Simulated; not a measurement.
A run of the program:

Contents of input.yaml:

```yaml
crystal:
  lattice:
    - [3.38139041, 0.0, 0.0]
    - [0.0, 3.38139041, 0.0]
    - [0.0, 0.0, 3.38139041]
  atoms:
    - { symbol: Hg, position: [0.5, 0.5, 0.5] }
    - { symbol: O, position: [0.0, 0.0, 0.0] }
hamiltonian:
  xc: pbe
  pseudopotentials: { kind: paw_fr }
magnetization:
  noncollinear: true
  spin_orbit: true
kpoints:
  mp_grid: { grid: [6, 6, 6] }
  band_path:
    path:
      - [[0.0, 0.0, 0.0], [0.0, 0.5, 0.0], [0.5, 0.5, 0.0], [0.0, 0.0, 0.0], [0.5, 0.5, 0.5], [0.0, 0.5, 0.0]]
      - [[0.5, 0.5, 0.0], [0.5, 0.5, 0.5]]
    npoints: 14
scf:
  occupations: { method: fermi_dirac, width: 0.05 }
  n_extra_bands: 6
output:
  forces: true
  stress: true
  eigenvalues: true
  fatbands: false
  write_density: true
  write_potential: true
  elf: true
  volumetric_format: npy
```

Potentials or basis: built-in PAW.

Run with:

```bash
$ dft run input.yaml --threads 2 --pin off --max-ram 5632MiB --backend cpu --events-out ev --progress --plain --runs-dir out
```

Hardware: 2 threads of Arm Neoverse V2 (shared host).

Q: Estimate the wall time of this run.

A: It took 6.5 s on 2 threads of Arm Neoverse V2, with other jobs on the host, peak memory 0.4 GiB. Counts: scf iterations 8, plane waves 739, k points 20, bands 32.
